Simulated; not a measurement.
A generator proposed this cell of PrMg3.

Space group Pm-3m (No. 221). a = 4.337 Å, b = 4.337 Å, c = 4.337 Å, α = 90.00°, β = 90.00°, γ = 90.00°
| atom | site | symmetry | x | y | z |
| --- | --- | --- | --- | --- | --- |
| Pr | 1a | m-3m | 0.0000 | 0.0000 | 0.0000 |
| Mg | 3c | 4/mm.m | 0.5000 | 0.5000 | 0.0000 |

Method: DFT PBE, scalar-relativistic, plane waves, PAW, and for the lanthanide a 4f-in-core norm-conserving potential. Cutoff 660 eV; k points 4×4×4 on the computed 4-atom cell (Γ-centred); Gaussian smearing, width 0.10 eV; no spin polarisation.

The zero of energy is the elements' standard structures at the same level; no fitted shifts are applied.

Question: How far from equilibrium is it?

Answer: The pressure is 17.1 GPa (it wants to expand), the largest force is 0.00 eV/Å (symmetry fixes the atoms), and the energy is +0.23 eV/atom against the elements. The shortest distance is 3.07 Å.

Question: How much does it gain on relaxing, and where does it end?

Answer: Relaxing gains about 0.30 eV/atom (the start's value is from the coarse mesh, so the gain is rough) in 8 ionic steps and ends at −0.06 eV/atom on the finer mesh. The symmetry stays Pm-3m (No. 221). The end has the Cu3Au (L1_2) type. The volume per atom grows by 32.8 %, from 20.4 to 27.1 Å³. The shortest distance goes from 3.07 Å (Pr–Mg and Mg–Mg) to 3.37 Å (Pr–Mg and Mg–Mg). Conventional cell: a = 4.767 Å. Pr has 12 Mg at 3.37 Å; around Mg lie 4 Pr at 3.37 Å and 8 Mg at 3.37 Å.

The last run used a 10×10×10 mesh for its 4-atom cell and Gaussian smearing of 0.10 eV. The relaxation can't lower the symmetry of the start. Symmetry constrained the relaxation, so the result can be a saddle point. Another cell of PrMg3 relaxed alike, in Fm-3m, lies 69 meV/atom lower, so this cell isn't the stable form at this level.

The lanthanide is trivalent by construction, without f bands, f moments or other valences. The reference runs of the other elements, and any phases without the lanthanide, used 420 eV, which shifts energies against them by under 10 meV/atom. The lanthanide's reference is the lowest of its hcp, dhcp and fcc cells.

Wall-clock times with 4 atoms in the input, where recorded: PBE single point, 5.1 s; PBE cell relaxation (3 runs), 24 to 90 s each. They ran on one thread of Intel Xeon at 2.5 GHz (Skylake/Cascade Lake). Launch command: `dft run input.yaml --threads 1 --pin off --max-ram 2560MiB --backend cpu --events-out ev --progress --plain --runs-dir out`. The times give a sense of scale, and aren't a controlled comparison. The hosts were shared with other jobs. The program was a development build.
